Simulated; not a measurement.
Computed with DFT PBE, scalar-relativistic, plane waves, PAW. All cells share a 420 eV cutoff and Γ-centred k meshes spaced at most about 0.3 Å⁻¹ (about 0.25 or finer for metals, 2π included). Collinear spin in cells that started with moments and kept them past the coarse steps, no spin elsewhere.

Temperature and zero-point effects are left out. All come from trial cells, and lower structures may exist.

Question: These unrelaxed guesses for Zr3GeMo are each relaxed within their symmetry. Order them by the energy at which they end, lowest first.
A.

```cif
data_structure
_symmetry_space_group_name_H-M 'Pm-3m'
_symmetry_Int_Tables_number 221
_cell_length_a 4.2352
_cell_length_b 4.2352
_cell_length_c 4.2352
_cell_angle_alpha 90.000
_cell_angle_beta 90.000
_cell_angle_gamma 90.000
_cell_volume 75.96
loop_
_atom_site_label
_atom_site_type_symbol
_atom_site_symmetry_multiplicity
_atom_site_Wyckoff_symbol
_atom_site_fract_x
_atom_site_fract_y
_atom_site_fract_z
_atom_site_occupancy
Zr1 Zr 3 c 0.50000 0.00000 0.50000 1
Ge1 Ge 1 a 0.00000 0.00000 0.00000 1
Mo1 Mo 1 b 0.50000 0.50000 0.50000 1
```

B.

```cif
data_structure
_symmetry_space_group_name_H-M 'Pm-3m'
_symmetry_Int_Tables_number 221
_cell_length_a 4.8959
_cell_length_b 4.8959
_cell_length_c 4.8959
_cell_angle_alpha 90.000
_cell_angle_beta 90.000
_cell_angle_gamma 90.000
_cell_volume 117.35
loop_
_atom_site_label
_atom_site_type_symbol
_atom_site_symmetry_multiplicity
_atom_site_Wyckoff_symbol
_atom_site_fract_x
_atom_site_fract_y
_atom_site_fract_z
_atom_site_occupancy
Zr1 Zr 3 c 0.00000 0.50000 0.50000 1
Ge1 Ge 1 b 0.50000 0.50000 0.50000 1
Mo1 Mo 1 a 0.00000 0.00000 0.00000 1
```

C.

```cif
data_structure
_symmetry_space_group_name_H-M 'P6/mmm'
_symmetry_Int_Tables_number 191
_cell_length_a 4.6287
_cell_length_b 4.6287
_cell_length_c 5.1509
_cell_angle_alpha 90.000
_cell_angle_beta 90.000
_cell_angle_gamma 120.000
_cell_volume 95.57
loop_
_atom_site_label
_atom_site_type_symbol
_atom_site_symmetry_multiplicity
_atom_site_Wyckoff_symbol
_atom_site_fract_x
_atom_site_fract_y
_atom_site_fract_z
_atom_site_occupancy
Zr1 Zr 3 g 0.50000 0.00000 0.50000 1
Ge1 Ge 1 a 0.00000 0.00000 0.00000 1
Mo1 Mo 1 b 0.00000 0.00000 0.50000 1
```

D.

```cif
data_structure
_symmetry_space_group_name_H-M 'P4/mmm'
_symmetry_Int_Tables_number 123
_cell_length_a 4.4275
_cell_length_b 4.4275
_cell_length_c 4.3622
_cell_angle_alpha 90.000
_cell_angle_beta 90.000
_cell_angle_gamma 90.000
_cell_volume 85.51
loop_
_atom_site_label
_atom_site_type_symbol
_atom_site_symmetry_multiplicity
_atom_site_Wyckoff_symbol
_atom_site_fract_x
_atom_site_fract_y
_atom_site_fract_z
_atom_site_occupancy
Zr1 Zr 2 f 0.50000 0.00000 0.00000 1
Zr2 Zr 1 c 0.50000 0.50000 0.00000 1
Ge1 Ge 1 d 0.50000 0.50000 0.50000 1
Mo1 Mo 1 b 0.00000 0.00000 0.50000 1
```

Answer: A (ends in Pm-3m, antiperovskite type, 0 meV/atom), B (ends in Pm-3m, antiperovskite type, 47 meV/atom), C (ends in P6/mmm, 143 meV/atom), D (ends in P4/mmm, 0.72 eV/atom). Even the lowest end lies +0.68 eV/atom against the elements.

The magnetic state reached may not be the lowest. Cells relaxed within their symmetry can be saddle points. Some types were kept out of the candidates beforehand, so the set may lack a known form.

Cost: 4 of the runs behind this (PBE cell relaxation; inputs of 5 atoms) needed 69 s to 10 min of wall time each, on one thread of Intel Xeon at 2.5 GHz (Skylake/Cascade Lake). Launch command: `dft run input.yaml --threads 1 --pin off --max-ram 2560MiB --backend cpu --events-out ev --progress --plain --runs-dir out`. The hosts were shared, and the program was a development build.
